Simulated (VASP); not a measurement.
Here is a VASP 6.6.1 calculation.

The input INCAR:

```
ALGO = Normal
EDIFF = 1E-7
ENCUT = 520
GGA = PE
ISIF = 2
ISMEAR = 0
LASPH = True
LCHARG = True
LELF = True
LREAL = False
LWAVE = False
NELM = 80
PREC = Accurate
SIGMA = 0.02
```

KPOINTS

```
k-points
0
Gamma
  7 7 7
```

POSCAR

```
TiTe
1.0
    0.0000000000      3.3105989600      3.3105989600
    3.3105989600      0.0000000000      3.3105989600
    3.3105989600      3.3105989600      0.0000000000
Ti Te
1 1
Direct
    0.0000000000      0.0000000000      0.0000000000
    0.2500000000      0.2500000000      0.2500000000
```

Potentials or basis: VASP PAW PBE potentials, release 64 (Ti_sv, Te).

The run is started by

```console
$ cat potpaw_PBE.64/Ti_sv/POTCAR potpaw_PBE.64/Te/POTCAR > POTCAR
$ mpirun -np 1 vasp_std > vasp.out
```

(1) Predict the pressure.

(2) Predict the band gap on the k mesh.

Answers

(1) -6.3 GPa.

(2) none (metal or under the smearing width).

The VASP run behind this (2 atoms in its input) needed 36 s of wall time on one MPI rank of Intel Xeon Platinum 8375C (Ice Lake). The host was shared with other jobs, which can slow a run.
